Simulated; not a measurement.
## MgTe: computed properties

The calculation used an electronic-structure code, DFT PBE, scalar-relativistic, plane waves, PAW.

Cutoff 420 eV; k points 4×4×4 on the computed 10-atom cell (Γ-centred); Gaussian smearing, width 0.02 eV; no spin polarisation.

The structure is relaxed at this level of theory with its symmetry kept, and needn't be the ground state of this composition.

```
Mg Te
1.0
     0.00000    6.09155    6.09155
     6.09155    0.00000    6.09155
     6.09155    6.09155    0.00000
Mg Te
5 5
Direct
  0.25000 0.25000 0.25000
  0.33722 0.88759 0.88759
  0.88759 0.33722 0.88759
  0.88759 0.88759 0.33722
  0.88759 0.88759 0.88759
  0.12020 0.12020 0.12020
  0.12020 0.63941 0.12020
  0.12020 0.12020 0.63941
  0.63941 0.12020 0.12020
  0.75000 0.75000 0.75000
```

- Space group: F-43m (No. 216)
- Volume per atom: 45.21 Å³
- Formation energy from the elements' standard states (uncorrected): -0.773 eV/atom
- Kohn–Sham band gap: 2.22 eV
- Orbital (Löwdin) character of the top 1 eV of the valence band: Te 5p 95 %
- Bader charge by site (e): Mg (1 in the cell) 1.55, Mg (4 in the cell) 1.54, Te (4 in the cell) -1.54, Te (1 in the cell) -1.55

Spin-orbit coupling is left out, which matters for the bands of heavy elements.

The cell was found from a structure generator's guess, not taken from experiment. Kohn–Sham gaps at this level usually fall short of measured ones.

Wall times with 10 atoms in the input, where recorded: PBE cell relaxation, 51 s; PBE single point, 6.6 min. They ran on one thread of Arm Neoverse V1. Launch command: `dft run input.yaml --threads 1 --pin off --max-ram 2560MiB --backend cpu --events-out ev --progress --plain --runs-dir out`. This isn't a like-for-like benchmark. The hosts were shared with other jobs. The program was a development build.
